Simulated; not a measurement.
Theory: DFT PBE, scalar-relativistic, plane waves, PAW. Settings: cutoff 420 eV, Γ-centred meshes spaced at most about 0.3 Å⁻¹, and about 0.25 Å⁻¹ or finer for metals (2π included), Gaussian smearing. No spin polarisation.

Each guess is relaxed in cell and atoms at zero pressure, on a coarse mesh first where it starts far from rest and then on a converged one. The steps can't lower the symmetry of the start, but it can rise. Energies are static (0 K, no zero-point motion).

Two unrelaxed guesses for TiTe3Se:

A. (collinear spin from parallel moments)

```cif
data_structure
_symmetry_space_group_name_H-M 'P4mm'
_symmetry_Int_Tables_number 99
_cell_length_a 4.8599
_cell_length_b 4.8599
_cell_length_c 7.5397
_cell_angle_alpha 90.000
_cell_angle_beta 90.000
_cell_angle_gamma 90.000
_cell_volume 178.08
loop_
_atom_site_label
_atom_site_type_symbol
_atom_site_symmetry_multiplicity
_atom_site_Wyckoff_symbol
_atom_site_fract_x
_atom_site_fract_y
_atom_site_fract_z
_atom_site_occupancy
Ti1 Ti 1 b 0.50000 0.50000 0.68453 1
Te1 Te 2 c 0.50000 0.00000 0.35412 1
Te2 Te 1 b 0.50000 0.50000 0.97988 1
Se1 Se 1 b 0.50000 0.50000 0.25599 1
```

B. (collinear spin from parallel moments)

```cif
data_structure
_symmetry_space_group_name_H-M 'Pm-3m'
_symmetry_Int_Tables_number 221
_cell_length_a 5.7985
_cell_length_b 5.7985
_cell_length_c 5.7985
_cell_angle_alpha 90.000
_cell_angle_beta 90.000
_cell_angle_gamma 90.000
_cell_volume 194.96
loop_
_atom_site_label
_atom_site_type_symbol
_atom_site_symmetry_multiplicity
_atom_site_Wyckoff_symbol
_atom_site_fract_x
_atom_site_fract_y
_atom_site_fract_z
_atom_site_occupancy
Ti1 Ti 1 b 0.50000 0.50000 0.50000 1
Te1 Te 3 c 0.00000 0.50000 0.50000 1
Se1 Se 1 a 0.00000 0.00000 0.00000 1
```

**Question.** Where do they end, and which end is lower?

**Answer.** A ends lower, by 153 meV/atom. A: P4mm at 35.6 Å³/atom → P4mm at 44.0 Å³/atom; B: Pm-3m at 39.0 Å³/atom → Pm-3m (antiperovskite type) at 29.3 Å³/atom. Counting Te or Ti atoms around Se (for each partner element, those within 1.25 times its shortest distance or 1.15 times the sum of covalent radii, where it is the nearest in units of that sum or under 1.3; a plus sign parts groups by distance over the sum of covalent radii; the shortest distance is added where it exceeds 1.18 times the sum of covalent radii), the end of A has Se 1+1 and the end of B has Se 12 from 3.7 Å. End of A. Conventional cell: a = 4.821 Å, c = 9.455 Å. Ti has 1 Se at 2.29 Å and 4 Te at 2.73 Å; Te on a site of symmetry 2mm has 2 Ti at 2.73 Å; Se is surrounded by 1 Ti at 2.29 Å and 1 Te at 2.45 Å; 1 more site not described. End of B. Conventional cell: a = 5.272 Å. Around Ti lie 6 Te at 2.64 Å; around Te lie 2 Ti at 2.64 Å, 4 Se at 3.73 Å and 8 Te at 3.73 Å; around Se lie 12 Te at 3.73 Å (long against the sum of covalent radii).

Ends held by symmetry can be saddle points. Weakly bound directions are ill-defined at this level, which has no dispersion term (P4mm), and this can change margins and order among such cells. These runs have no spin–orbit coupling, which can matter for Te.
